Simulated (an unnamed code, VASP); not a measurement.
# Two plane-wave programs on P

```
P
1.0
     4.19820    0.00000    0.00000
     0.00000    4.19820    0.00000
     0.00000    0.00000    3.24117
P
4
Direct
  0.33849 0.00000 0.75000
  0.66151 0.00000 0.25000
  0.00000 0.33849 0.00000
  0.00000 0.66151 0.50000
```

Alike in both runs: task relaxation of cell and atoms; functional PBE; k mesh 4 × 4 × 6; occupations gaussian, width 0.1 eV; no spin polarisation.

```csv
,VASP,unnamed code
version,VASP 6.6.1,unnamed code
potentials or method,"VASP PAW PBE potentials, release 64 (P)","scalar-relativistic, plane waves, PAW"
plane-wave cutoff (eV),600,420
valence electrons in the cell,20,20
```

The unnamed code gave:

```
gap on the k mesh at the Fermi level, each at its own relaxed structure (eV) : none
relaxed volume (Å³/atom)                                                     : 24.34
relaxed cell length with the largest relative difference (Å)                 : 5.510
energy change over the relaxation (meV/atom)                                 : -487
```

Q: Estimate VASP's values.

A: gap on the k mesh at the Fermi level, each at its own relaxed structure (eV): none; relaxed volume (Å³/atom): 24.51; relaxed cell length with the largest relative difference (Å): 5.526; energy change over the relaxation (meV/atom): -486.

A gap of «none» marks a metal or a gap that the smearing closes.

Caveats: the k mesh is coarse (spacing up to 0.37 Å⁻¹), so the values aren't converged; the volume moved by over 15 % (VASP).

Time and hardware:

|  | VASP | unnamed code |
| --- | --- | --- |
| wall time | not given | 22 s |
| run on | 1 core | 1 thread |
| processor | AMD EPYC 7R43 (Zen 3) | Intel Xeon 6975P-C (Granite Rapids) |
| launch command | `mpirun -np 1 vasp_std > vasp.out` | `dft run input.yaml --threads 1 --pin off --max-ram 2560MiB --backend cpu --events-out ev --progress --plain --runs-dir out` |

Each run was timed once on a host shared with other jobs, which can slow it. The unnamed code's time covers its whole relaxation, of 15 steps. The unnamed code was a development build.
